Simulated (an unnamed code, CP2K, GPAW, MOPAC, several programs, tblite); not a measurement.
What each method gives for Li3As (BiF3 type)

Li3As, BiF3 type, relaxed with r2SCAN in the unnamed code, was computed with several methods. It is cubic, Fm-3m (No. 225); conventional cell a = 6.108 Å, 14.24 Å³ an atom. Around Li lie 4 Li at 2.64 Å and 4 As at 2.64 Å; around Li lie 8 Li at 2.64 Å and 6 As at 3.05 Å; around As lie 14 Li at 2.64–3.05 Å. No spin polarisation. The prototype was imposed, so other structures may be more stable.

```xyz
4
Lattice="0.0000 3.0539 3.0539 3.0539 0.0000 3.0539 3.0539 3.0539 0.0000" Properties=species:S:1:pos:R:3 pbc="T T T"
Li    1.5269    1.5269    1.5269
Li    4.5808    4.5808    4.5808
Li    3.0539    3.0539    3.0539
As    0.0000    0.0000    0.0000
```

Gaps and times are for a single point on this cell; volume and bulk modulus come from each method's own relaxation or energy curve at fixed shape. Times are rough, from shared hosts (Arm Neoverse V1), and each method has its own mesh and cell size. A dagger marks a closed or tiny gap in a crystal that DFT finds insulating: a failure of the method or a wrong SCF state. PM6 (MOPAC): levels, charges or heat of formation failed a check of plausibility, so no values are given. A star marks a curve whose lowest point is an end point. PM6 (MOPAC), PM7 (MOPAC), GFN1-xTB (tblite) treat a cluster of cells at its zone centre, which samples few k points: where these miss a band edge, the gap comes out too large for that reason alone. Gaps from k meshes are read at a limited set of points (mesh, symmetry points, PBE's band edges), so each method's own least gap may be somewhat smaller. xTB and the PM methods were fitted mostly to molecules, and can miss a solid's gap by electronvolts. Minimal bases can be far off for gaps. GLLB-SC's gap includes the derivative discontinuity. d marks a direct gap, i an indirect one (no mark: not told apart), a dash a value that wasn't computed or didn't pass its checks.

```tsv
method	kind	gap (eV)	own volume (Å³/atom)	bulk modulus (GPa)	atoms computed	processor time
light PBE (260 eV and a coarse mesh)	light plane-wave	1.17 i	–	–	4	0.75 s
PBE	semilocal	1.18 i	14.39	39	4	2 s
r2SCAN	semilocal	1.64 i	14.24	41	4	5.6 s
PBE/single zeta (GPAW)	small basis	0.35 i	–	–	4	–
GLLB-SC (GPAW)	model potential	2.49	–	–	4	–
GFN1-xTB (tblite)	tight binding	0.79	15.64*	28*	128	–
PM6 (MOPAC)	semi-empirical	–	–	–	128	–
PM7 (MOPAC)	semi-empirical	3.62	–	–	128	–
PBE/SZV (CP2K)	small basis	overlap 0.06†	15.50	34	4	–
PBE/DZVP (CP2K)	small basis	1.28 i	14.59	40	4	–
```

Against r2SCAN (1.64 eV) and with closed or daggered gaps left aside, the nearest gap at the points sampled is that of PBE/DZVP (CP2K) (-0.36 eV) and the farthest that of PM7 (MOPAC) (+1.98 eV). r2SCAN is only a yardstick of convenience: semilocal gaps usually lie below measured ones, which GLLB-SC and hybrids aim to mend.

Volumes against r2SCAN's: PBE +1.1 %, PBE/SZV (CP2K) +8.9 %, PBE/DZVP (CP2K) +2.5 %.

Runs without a result: GFN2-xTB (tblite) (single point).

Spin-orbit coupling is left out.
